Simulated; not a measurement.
The cell is a computed one, relaxed with DFT PBE, scalar-relativistic, plane waves, PAW, from a structure search; it needn't be the ground state.

```
Cd O
1.0
     5.38983    0.00000    0.00000
     0.00000    5.38983    0.00000
     0.00000    0.00000    5.38983
Cd O
4 8
Direct
  0.00000 0.00000 0.00000
  0.00000 0.50000 0.50000
  0.50000 0.00000 0.50000
  0.50000 0.50000 0.00000
  0.58016 0.91984 0.08016
  0.41984 0.08016 0.91984
  0.91984 0.08016 0.58016
  0.08016 0.91984 0.41984
  0.08016 0.58016 0.91984
  0.91984 0.41984 0.08016
  0.58016 0.58016 0.58016
  0.41984 0.41984 0.41984
```

Kinematic powder pattern with Cu Kα radiation (1.5418 Å), neutral-atom form factors and the Lorentz–polarisation factor, no thermal motion; peaks from 8° to 90° over 1 % of the strongest.

**Question.** What powder pattern does it give?

**Answer.** The strongest line lies at 33.24°.

```csv
2θ (°),d (Å),I (%)
28.69,3.112,93
33.24,2.695,100
37.30,2.410,1.5
41.02,2.200,1.6
47.73,1.906,61
56.64,1.625,60
59.40,1.556,19
64.71,1.440,1.2
69.80,1.347,6.6
77.14,1.236,24
79.53,1.205,20
88.97,1.100,16
```

One of the runs behind this, the PBE cell relaxation (12 atoms in its input), took 19 s (wall time) on one thread of AMD EPYC 9R45 (Zen 5), with a peak memory of 0.6 GiB. The host was shared, so the time is rough. The program was a development build.
